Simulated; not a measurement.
Base run

Input (lattice in Å, positions in fractions of it; a bare `kind: paw` takes the build's default datasets)
```yaml
crystal:
  lattice:
    - [4.65, 0, 0]
    - [0, 4.65, 0]
    - [0, 0, 3.084]
  atoms:
    - { symbol: Ni, position: [0, 0, 0], spin: 2 }
    - { symbol: Ni, position: [0.5, 0.5, 0.5], spin: -2 }
    - { symbol: F, position: [0.304, 0.304, 0] }
    - { symbol: F, position: [0.696, 0.696, 0] }
    - { symbol: F, position: [0.804, 0.196, 0.5] }
    - { symbol: F, position: [0.196, 0.804, 0.5] }
kpoints:
  mp_grid: { grid: [4, 4, 6] }
hamiltonian:
  xc: pbe
  pseudopotentials: { kind: paw }
  hubbard: { sites: [{ species: Ni, l: d, u_eff: 6 }] }
scf:
  occupations: { method: fixed }
output:
  forces: true
  stress: true
  eigenvalues: true
magnetization:
  spin_polarized: true
```

Level of theory: PBE+U, plane waves, PAW datasets (generated soft set 1) in a development build.

The cutoff used is 420 eV.

The stress includes the program's correction for the finite plane-wave basis.

The base run takes the build's default projectors for U.

It gives a pressure of 8.02 GPa and an rms force of 0.088 eV/Å, with a gap of 4.90 eV on the mesh.

Task: What changes with orthogonalised all-electron atomic projectors for U?

Result: The pressure drops by 0.63 GPa, the forces move by 6.1 meV/Å (rms), the gap rises by 0.16 eV.

Task: What changes with atomic projectors for U?

Result: The pressure increases by 0.48 GPa, the forces move by 4.0 meV/Å (rms), the gap goes down by 0.36 eV.

A gap read on the mesh is an upper bound of this method's gap, since the mesh can miss a band edge. With open shells the self-consistent state may not be the lowest one. Semilocal functionals give gaps that mostly lie well below measured ones.
